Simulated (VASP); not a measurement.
# Zn₈Se₇: saddle point by the improved dimer method

Zn₈Se₇, defect, 15 atoms in the cell. PBE, improved dimer method; PAW potentials Se, Zn (PBE set).

Path: a Se atom hops into a neighbouring Se vacancy; Charge of the cell: 2; Atoms free in the vibrations (from 0): 0, 9, 10, 11, 14.

## Input

INCAR.step1:
```
SYSTEM = Zn8Se7
  ALGO = Normal
  EDIFF = 1E-7
  EDIFFG = -0.005
  ENCUT = 300
  IBRION = 2
  ISIF = 2
  ISMEAR = 0
  ISYM = 0
  KPAR = 4
  LASPH = .TRUE.
  LCHARG = .FALSE.
  LREAL = .FALSE.
  LWAVE = .FALSE.
  NELECT = 136.0
  NELM = 100
  NSW = 100
  POTIM = 0.5
  PREC = Accurate
  SIGMA = 0.05
```

INCAR.step2, as INCAR.step1 but for:
```
- EDIFF = 1E-7
- EDIFFG = -0.005
+ EDIFF = 1E-6
+ EDIFFG = -0.02
```

INCAR.step3, as INCAR.step2 but for:
```
- IBRION = 2
- ISIF = 2
- NSW = 100
- POTIM = 0.5
+ IBRION = 44
+ NSW = 300
```

INCAR.step4, as INCAR.step3 but for:
```
- EDIFF = 1E-6
- EDIFFG = -0.02
- IBRION = 44
- NSW = 300
+ EDIFF = 1E-7
+ IBRION = 5
+ NFREE = 2
+ NSW = 1
+ POTIM = 0.015
```

KPOINTS:
```
k-points
0
Gamma
  2 2 2
```

POSCAR.step1:
```
Zn8Se7
1.0
    0.0000000000      5.6676000000      5.6676000000
    5.6676000000      0.0000000000      5.6676000000
    5.6676000000      5.6676000000      0.0000000000
Se Zn
7 8
Direct
    0.3750000000      0.3750000000      0.8750000000
    0.3750000000      0.8750000000      0.3750000000
    0.3750000000      0.8750000000      0.8750000000
    0.8750000000      0.3750000000      0.3750000000
    0.8750000000      0.3750000000      0.8750000000
    0.8750000000      0.8750000000      0.3750000000
    0.8750000000      0.8750000000      0.8750000000
    0.0000000000      0.0000000000      0.0000000000
    0.0000000000      0.0000000000      0.5000000000
    0.0000000000      0.5000000000      0.0000000000
    0.0000000000      0.5000000000      0.5000000000
    0.5000000000      0.0000000000      0.0000000000
    0.5000000000      0.0000000000      0.5000000000
    0.5000000000      0.5000000000      0.0000000000
    0.5000000000      0.5000000000      0.5000000000
```

POSCAR.step2:
```
Zn8Se7
1.0
    0.0000000000      5.6676000000      5.6676000000
    5.6676000000      0.0000000000      5.6676000000
    5.6676000000      5.6676000000      0.0000000000
Se Zn
7 8
Direct
    0.3750000000      0.3750000000      0.3750000000
    0.3750000000      0.8750000000      0.3750000000
    0.3750000000      0.8750000000      0.8750000000
    0.8750000000      0.3750000000      0.3750000000
    0.8750000000      0.3750000000      0.8750000000
    0.8750000000      0.8750000000      0.3750000000
    0.8750000000      0.8750000000      0.8750000000
    0.0000000000      0.0000000000      0.0000000000
    0.0000000000      0.0000000000      0.5000000000
    0.0000000000      0.5000000000      0.0000000000
    0.0000000000      0.5000000000      0.5000000000
    0.5000000000      0.0000000000      0.0000000000
    0.5000000000      0.0000000000      0.5000000000
    0.5000000000      0.5000000000      0.0000000000
    0.5000000000      0.5000000000      0.5000000000
```

POSCAR.step3:
```
Zn8Se7                                  
1.0
    0.0000000000      5.6676000000      5.6676000000
    5.6676000000      0.0000000000      5.6676000000
    5.6676000000      5.6676000000      0.0000000000
Se Zn
7 8
Direct
    0.3457116694      0.3620552108      0.6625320614
    0.3672367394      0.8848609696      0.3883155260
    0.3702332688      0.8706926962      0.8925622333
    0.8793646511      0.3722393449      0.3966241854
    0.8728318618      0.3674273335      0.8951946734
    0.8796370765      0.8762491254      0.3887956049
    0.8765617667      0.8803321196      0.8895132251
    0.9922833074      0.9958316302      1.0265375727
    1.0008417237      0.9987731755      0.5171129813
    0.9674542778      0.5184125787      1.0229521486
    0.9679900262      0.5171885375      0.5217466437
    0.5169997749      0.9676844837      1.0256343466
    0.5217688860      0.9569003059      0.5238919831
    0.5252470845      0.5183664529      0.9946544653
    0.5408773579      0.5431235498      0.4699397119

   -0.6481512733     -0.6481522355     -0.0000408496
    0.0628080452      0.0627610219      0.0000019177
    0.0298401147      0.0297910020     -0.0000019028
    0.0627607676      0.0628070510      0.0000028128
    0.0297919027      0.0298402193     -0.0000010590
    0.0462996393      0.0462990146     -0.0164531844
    0.0462942125      0.0462948469      0.0165060684
    0.0674620800      0.0674610568     -0.0000161938
    0.0251275943      0.0251265446      0.0000028103
    0.0951852502     -0.0025999091     -0.0700689308
   -0.0025191230      0.0951230737      0.0700084831
   -0.0026035683      0.0951890918     -0.0700735696
    0.0951239722     -0.0025199481      0.0700091847
    0.1651974494      0.1651968252      0.0000749555
   -0.0726170637     -0.0726176551      0.0000494575
```

POSCAR.step4:
```
Zn8Se7
1.0
    0.0000000000      5.6676000000      5.6676000000
    5.6676000000      0.0000000000      5.6676000000
    5.6676000000      5.6676000000      0.0000000000
Se Zn
7 8
Selective dynamics
Direct
    0.3477677187      0.3484644100      0.6679280093  T T T
    0.3932121243      0.9366211968      0.3510874763  F F F
    0.3150445104      0.8567014771      0.9299110628  F F F
    0.9366322174      0.3956237163      0.3504212828  F F F
    0.8571292525      0.3164628095      0.9298252171  F F F
    0.8657594061      0.8659843427      0.4321060046  F F F
    0.8654525432      0.8662251721      0.8684823594  F F F
    0.9333967423      0.9364586330      0.0813186678  F F F
    0.0190085297      0.0224591079      0.4955223935  F F F
    0.0092705798      0.4905915796      0.9749650181  T T T
    0.0102768818      0.4902831361      0.5582800720  T T T
    0.4902717645      0.0060740127      0.9763338962  T T T
    0.4904929877      0.0064157314      0.5589158299  F F F
    0.5285351439      0.5285793730      0.9877262791  F F F
    0.5627890697      0.5631928161      0.4531837938  T T T
```

POSCAR.step5:
```
Zn8Se7
1.0
    0.0000000000      5.6676000000      5.6676000000
    5.6676000000      0.0000000000      5.6676000000
    5.6676000000      5.6676000000      0.0000000000
Se Zn
7 8
Selective dynamics
Direct
    0.3690727049      0.3690726821      0.8809252490  T T T
    0.3690727499      0.8809251621      0.3690726867  F F F
    0.3690759414      0.8809236330      0.8809235574  F F F
    0.8809251229      0.3690727668      0.3690727550  F F F
    0.8809235977      0.3690759568      0.8809235088  F F F
    0.8809234974      0.8809234954      0.3690761111  F F F
    0.8750008109      0.8750005734      0.8750005481  F F F
    0.9961935451      0.9961936949      0.9961942524  F F F
    0.9961886084      0.9961886970      0.5114330587  F F F
    0.9961887671      0.5114330125      0.9961886062  T T T
    0.9358337196      0.5213869852      0.5213868816  T T T
    0.5114331382      0.9961887926      0.9961885076  T T T
    0.5213869758      0.9358336571      0.5213869022  F F F
    0.5213870922      0.5213871149      0.9358333481  F F F
    0.5213937286      0.5213937763      0.5213940270  T T T
```

Commands (each step's output is kept before the next begins):
```
cat potpaw_PBE.64/Se/POTCAR potpaw_PBE.64/Zn/POTCAR > POTCAR
cp INCAR.step1 INCAR
cp POSCAR.step1 POSCAR
mpirun -np 4 vasp_std > vasp.out
cp INCAR.step2 INCAR
cp POSCAR.step2 POSCAR
mpirun -np 4 vasp_std > vasp.out
# the block under the positions in POSCAR is the starting axis: the straight line between the two relaxed ends
cp INCAR.step3 INCAR
cp POSCAR.step3 POSCAR
mpirun -np 4 vasp_std > vasp.out
# POSCAR: the saddle point
cp INCAR.step4 INCAR
cp POSCAR.step4 POSCAR
mpirun -np 4 vasp_std > vasp.out
# POSCAR: the relaxed minimum
cp POSCAR.step5 POSCAR
mpirun -np 4 vasp_std > vasp.out
```

## Result

- Barrier (eV): 1.081
- Barrier with zero-point energies (eV): 1.045
- Imaginary frequency (cm⁻¹): 30
- Imaginary modes at the saddle: 1
- Attempt frequency (THz): 80.0
- Force evaluations of the dimer: 142
- Largest force left (eV/Å): 0.0194

Vibrations (cm⁻¹; a negative value is imaginary):

| Mode | Minimum | Saddle |
|---|---|---|
| 1 | 238 | 218 |
| 2 | 222 | 176 |
| 3 | 209 | 172 |
| 4 | 205 | 167 |
| 5 | 194 | 155 |
| 6 | 192 | 152 |
| 7 | 182 | 133 |
| 8 | 175 | 130 |
| 9 | 157 | 122 |
| 10 | 153 | 106 |
| 11 | 148 | 97 |
| 12 | 118 | 90 |
| 13 | 100 | 76 |
| 14 | 85 | 71 |
| 15 | 77 | -30 |

Harmonic rate, classical:

| Temperature (K) | Jumps per second |
|---|---|
| 300 | 5.5e-05 |
| 600 | 6.6e+04 |
| 900 | 7.1e+07 |

The cell is SeZn (16 atoms) with one Se atom missing.

Limits: the cell holds 15 atoms, so the vacancy or interstitial meets its own images and the barrier isn't that of a lone defect; the cell is charged against a uniform background; the barrier compares two equally charged cells; the attempt frequency counts five atoms alone, the hopping one and four around it, while all others are held.

VASP 6.6.1 took 3429 s on 4 cores (Intel Xeon 6975P-C (Granite Rapids)), a shared host.
